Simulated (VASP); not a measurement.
Runs of VASP 6.6.1 on SnS. It takes space group Pm-3m (No. 221, cubic). The conventional cell has a = 3.663 Å, b = 3.663 Å, c = 3.663 Å, α = 90.00°, β = 90.00°, γ = 90.00°. Around Sn (site symmetry m-3m) lie 8 S at 3.17 Å. Around S (site symmetry m-3m) lie 8 Sn at 3.17 Å. The cell was built by a generator and needn't be a form met in nature.

| level | gap on the mesh (eV) | pressure (GPa) | relaxed volume (Å³/atom) |
| --- | --- | --- | --- |
| optB88-vdW | none | 0.0 | 22.62 |
| vdW-DF | none | 0.1 | 24.00 |
| vdW-DF-cx | none | 0.0 | (b) |
| BEEF-vdW | none | 0.0 | 23.16 |
| vdW-DF2 | none | 0.0 | (a) |
| rev-vdW-DF2 | none | 0.0 | 22.11 |
| optB86b-vdW | none | 0.0 | 22.00 |
| optPBE-vdW | none | 0.0 | 22.99 |

Alike in all rows: task relaxation of cell and atoms; potentials or basis VASP PAW PBE potentials, release 64 (Sn_d, S); no spin polarisation; cell relaxed; k mesh 7 × 7 × 7; cutoff (eV) 600; smearing fermi-dirac 0.05 eV.

Problem. Estimate the missing entries.

Solution. (a) 25.63; (b) 21.54.

Caveats: the PAW data sets were made with another functional, which shifts forces and pressure a little.

A k mesh can miss the band edges, and the runs leave out spin-orbit coupling on Sn.

A gap of «none» marks a metal or a gap under the smearing width.

Timing: 8 timed runs behind this (inputs of 2 atoms) took 2 to 3.5 min of wall time each (median 3 min), on one MPI rank of AMD EPYC 7571. Among them: vdW-DF cell relaxation, 2 min; optB88-vdW cell relaxation, 2.6 min; optB86b-vdW cell relaxation, 3.2 min; rev-vdW-DF2 cell relaxation, 3.5 min. Each time covers all that its run computed. The hosts were shared with other jobs.
